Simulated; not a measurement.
## S: from pressures at one cell to lattice constants

```
S
1.0
     0.00000    1.99396    1.99396
     1.99396    0.00000    1.99396
     1.99396    1.99396    0.00000
S
1
Direct
  0.00000 0.00000 0.00000
```

The cell was built from the fcc type and relaxed in the same program, and has space group Fm-3m; it needn't be a known or the stable phase.

All-electron LAPW, scalar-relativistic.

Sampling and basis: a Γ-centred 16×16×16 k mesh, Fermi–Dirac smearing of 0.03 eV, basis error target 1 meV/atom, no spin polarisation.

With PBE, a Birch–Murnaghan fit over five volumes gives V0 = 15.87 Å³/atom, B0 = 81.4 GPa and B0′ = 4.31. At the listed cell (15.86 Å³/atom) the functionals give these pressures:

```tsv
functional	P (GPa)
PBE	0.07
LDA	-6.45
PBEsol	-5.09
r²SCAN	0.92
```

Problem. Taking the stiffness at this cell, B = B0 + B0′P = 81.7 GPa, to hold for all functionals, estimate each one's zero-pressure volume for this shape.

Solution. Murnaghan's form from the cell, V0 = V (1 − B0′P/B)^(−1/B0′), gives LDA 14.81, PBEsol 15.00, r²SCAN 16.04 Å³/atom, against 15.87 for PBE; in length, LDA -2.3 %, PBEsol -1.9 %, r²SCAN +0.4 % from PBE. Each functional's own stiffness differs, by 20 to 30 % at times, and the shifts of volume are uncertain by as much.

Problem. A second PBEsol run at V/V(cell) = 1.04 gives -7.81 GPa. Use both PBEsol points to improve its estimate.

Solution. The mean modulus over that step is −ΔP/Δln V = 69 GPa. A Murnaghan curve with the same B0′ through both points has B0 = 97 GPa and V0 = 14.94 Å³/atom, which replaces the first estimate of 15.00.

Problem. A second r²SCAN run at V/V(cell) = 1.04 gives -2.22 GPa. Use both r²SCAN points to improve its estimate.

Solution. The mean modulus over that step is −ΔP/Δln V = 80 GPa. A Murnaghan curve with the same B0′ through both points has B0 = 83 GPa and V0 = 16.03 Å³/atom, which confirms the first estimate of 16.04.

Time and hardware: 10 timed runs behind this took 3.6 to 7.4 s of wall time each (median 4.6 s), on one thread (processor not recorded). The program was a development build.
